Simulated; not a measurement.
Molecular dynamics on a 2×2×1 supercell (16 atoms) of ZnHgTe2 (ordering on zincblende), relaxed with r2SCAN. Forces come from PBE in a plane-wave code: a Nosé-Hoover thermostat at fixed volume, 200 K, steps of 1.5 fs. Classical nuclei, no spin polarisation; a few dozen steps show the first response, not equilibrium. The structure comes from a prototype and may be hypothetical.

```yaml
crystal:
  lattice:
    - [8.9423485011, 0.0, 0.0]
    - [0.0, 8.9423485011, 0.0]
    - [0.0, 0.0, 6.3731491832]
  atoms:
    - { symbol: Zn, position: [0.0, 0.0, 0.0] }
    - { symbol: Te, position: [0.0, 0.25, 0.2283073839] }
    - { symbol: Hg, position: [0.25, 0.25, 0.5] }
    - { symbol: Te, position: [0.25, 0.0, 0.7716926161] }
    - { symbol: Zn, position: [0.0, 0.5, 0.0] }
    - { symbol: Te, position: [0.0, 0.75, 0.2283073839] }
    - { symbol: Hg, position: [0.25, 0.75, 0.5] }
    - { symbol: Te, position: [0.25, 0.5, 0.7716926161] }
    - { symbol: Zn, position: [0.5, 0.0, 0.0] }
    - { symbol: Te, position: [0.5, 0.25, 0.2283073839] }
    - { symbol: Hg, position: [0.75, 0.25, 0.5] }
    - { symbol: Te, position: [0.75, 0.0, 0.7716926161] }
    - { symbol: Zn, position: [0.5, 0.5, 0.0] }
    - { symbol: Te, position: [0.5, 0.75, 0.2283073839] }
    - { symbol: Hg, position: [0.75, 0.75, 0.5] }
    - { symbol: Te, position: [0.75, 0.5, 0.7716926161] }
kpoints:
  mp_grid: { grid: [2, 2, 2] }
hamiltonian:
  xc: pbe
scf:
  occupations: { method: fermi_dirac, width: 0.02 }
md:
  ensemble: nvt_nose_hoover
  temperature: 200
  timestep: 1.5
  n_steps: 20
  initial_velocities: maxwell_boltzmann
  seed: 1746
```

Run as `dft run input.yaml --threads 4 --pin off --max-ram 3686MiB --backend cpu --events-out ev --progress --plain --runs-dir out`.

```csv
step,t (fs),T (K),free energy F from step 0 (meV/atom),kinetic energy (meV/atom),largest force (eV/Å)
0,0,200,0.0,24.2,0.03
1,1.5,200,0.0,24.2,0.06
2,3,199,0.1,24.1,0.08
3,4.5,198,0.2,24.0,0.11
4,6,196,0.4,23.8,0.14
5,7.5,194,0.7,23.5,0.17
6,9,192,1.0,23.2,0.21
7,10.5,189,1.3,22.9,0.24
8,12,186,1.7,22.5,0.28
9,13.5,182,2.2,22.1,0.32
10,15,178,2.6,21.6,0.35
11,16.5,174,3.2,21.1,0.39
12,18,170,3.7,20.6,0.42
13,19.5,165,4.3,20.0,0.45
14,21,160,4.9,19.4,0.49
15,22.5,155,5.5,18.8,0.52
16,24,150,6.1,18.2,0.55
17,25.5,145,6.8,17.5,0.58
18,27,140,7.4,16.9,0.61
19,28.5,134,8.0,16.3,0.64
20,30,129,8.7,15.7,0.66
```

The temperature goes from 200 K to 129 K in 30 fs. The thermostat hasn't had time to restore it. The atoms start on their lattice sites with kinetic energy alone, so much of it first passes into potential energy. By the last step the atoms have moved 0.06 Å in the root mean square, the drift of the whole cell taken out, 0.10 Å at most.

Positions (Å) and forces (eV/Å) at step 20:
```
Zn  -0.036   0.023  -0.054     0.560  -0.102   0.337
Te   0.006   2.220   1.499    -0.068   0.177  -0.459
Hg   2.191   2.257   3.218     0.020  -0.050   0.107
Te   2.295  -0.006   4.900    -0.319   0.003   0.056
Zn   0.012   4.519  -0.039     0.238  -0.319   0.213
Te   0.015   6.676   1.442    -0.118   0.371   0.083
Hg   2.238   6.673   3.171    -0.059   0.157  -0.045
Te   2.284   4.499   4.913    -0.077  -0.150   0.178
Zn   4.466   0.031   0.011     0.155  -0.101  -0.006
Te   4.412   2.247   1.453     0.239  -0.188   0.250
Hg   6.693   2.215   3.162    -0.099   0.145   0.158
Te   6.748   0.003   4.946    -0.473   0.061  -0.276
Zn   4.504   4.383   0.009     0.061   0.470  -0.082
Te   4.448   6.720   1.444     0.195  -0.133  -0.111
Hg   6.674   6.696   3.184     0.028   0.109  -0.170
Te   6.755   4.531   4.951    -0.283  -0.450  -0.233
```

Time and hardware: the PBE dynamics run behind this (16 atoms in its input) took 4 min of wall time on 4 threads (processor not recorded). The program was a development build.
